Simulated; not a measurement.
# YCu: how the settings move a single-point run

Aim: see which settings change the result for YCu, by how much, and at what cost.

Method: reference: DFT, PBE, all-electron LAPW, scalar-relativistic.

## (1) The structure to begin with

Symmetry: Pm-3m, No. 221, cubic system. Conventional cell: a = 3.458 Å, b = 3.458 Å, c = 3.458 Å, α = 90.00°, β = 90.00°, γ = 90.00°. Around Y (site symmetry m-3m) lie 8 Cu at 2.99 Å. Cu (site symmetry m-3m) is surrounded by 8 Y at 2.99 Å.

Structure file:

```cif
data_structure
_symmetry_space_group_name_H-M 'P 1'
_symmetry_Int_Tables_number 1
_cell_length_a 3.4581
_cell_length_b 3.4581
_cell_length_c 3.4581
_cell_angle_alpha 90.000
_cell_angle_beta 90.000
_cell_angle_gamma 90.000
_cell_volume 41.35
loop_
_atom_site_label
_atom_site_type_symbol
_atom_site_fract_x
_atom_site_fract_y
_atom_site_fract_z
_atom_site_occupancy
Y1 Y 0.00000 0.00000 0.00000 1
Cu1 Cu 0.50000 0.50000 0.50000 1
```

## (2) Reference

input.yaml

```yaml
crystal:
  lattice:
    - [3.45811539, 0.0, 0.0]
    - [0.0, 3.45811539, 0.0]
    - [0.0, 0.0, 3.45811539]
  atoms:
    - { symbol: "Y", position: [0.0, 0.0, 0.0] }
    - { symbol: Cu, position: [0.5, 0.5, 0.5] }
kpoints:
  mp_grid: { grid: [10, 10, 10] }
  band_path:
    path:
      - [0.0, 0.0, 0.0]
      - [0.0, 0.5, 0.0]
      - [0.5, 0.5, 0.0]
      - [0.0, 0.0, 0.0]
      - [0.5, 0.5, 0.5]
      - [0.0, 0.5, 0.0]
      - [0.5, 0.5, 0.5]
      - [0.5, 0.5, 0.0]
    npoints: 14
scf:
  occupations: { method: fermi_dirac, width: 0.05 }
hamiltonian:
  xc: pbe
  pseudopotentials: { kind: all_electron, lapw: { basis_error: 0.001 } }
output:
  forces: true
  stress: true
  eigenvalues: true
  populations: true
```

Run with:

```
$ dft run input.yaml --threads 1 --pin off --max-ram 2048MiB --backend cpu --events-out ev --progress --plain --runs-dir out
```

## (3) Changed: mp_grid.shift [0.5, 0.5, 0.5], occupations.method gaussian, occupations.width 0.01, xc_grid 3

Edit input.yaml of step 2 so:

```diff
@@ -9,3 +9,3 @@
 kpoints:
-  mp_grid: { grid: [10, 10, 10] }
+  mp_grid: { grid: [10, 10, 10], shift: [0.5, 0.5, 0.5] }
   band_path:
@@ -22,3 +22,3 @@
 scf:
-  occupations: { method: fermi_dirac, width: 0.05 }
+  occupations: { method: gaussian, width: 0.01 }
 hamiltonian:
@@ -31 +31,3 @@
   populations: true
+basis:
+  xc_grid: 3
```

What does the calculation give? Wanted: for each run, ending; energy change; pressure; gap; force.

As calculated:

```
                                                                                             run     ending        energy change  pressure (GPa)  gap (eV)  force (eV/Å)  cycles  time
                                                                                       reference  converged                    0             1.6      0.00          0.00      12  11 s
1: mp_grid.shift [0.5, 0.5, 0.5], occupations.method gaussian, occupations.width 0.01, xc_grid 3  converged  -0.4 meV/atom (σ→0)             1.3      0.00          0.00      11   8 s
```

Residual by cycle in the longest SCF loop of each run; runs are numbered as in the table. The quantity is the density residual dr2, in eV.

```
cycle  reference   run 1
    1       1.31    1.22
    2       2.25    2.43
    3      0.704    0.72
    4      0.328   0.298
    5     0.0595  0.0243
    6    0.00701  4.7e-4
    7    0.00367  7.1e-4
    8    0.00102  3.4e-4
    9     3.1e-6  6.3e-5
   10     2.4e-5  1.3e-6
   11     7.2e-8  7.1e-9
   12     1.5e-9       -
```

Changing the k-point mesh, smearing and numerical grids moves the energy by -0.4 meV/atom (σ→0 values), and the pressure goes from 1.6 to 1.3 GPa. More than one kind of setting changed, and this run alone doesn't tell their shares apart.

Of two timed runs behind this (inputs of 2 atoms), the shorter took 8 s of wall time and the longer 11 s, on one thread of Intel Xeon 6975P-C (Granite Rapids). The hosts were shared, and the program was a development build.
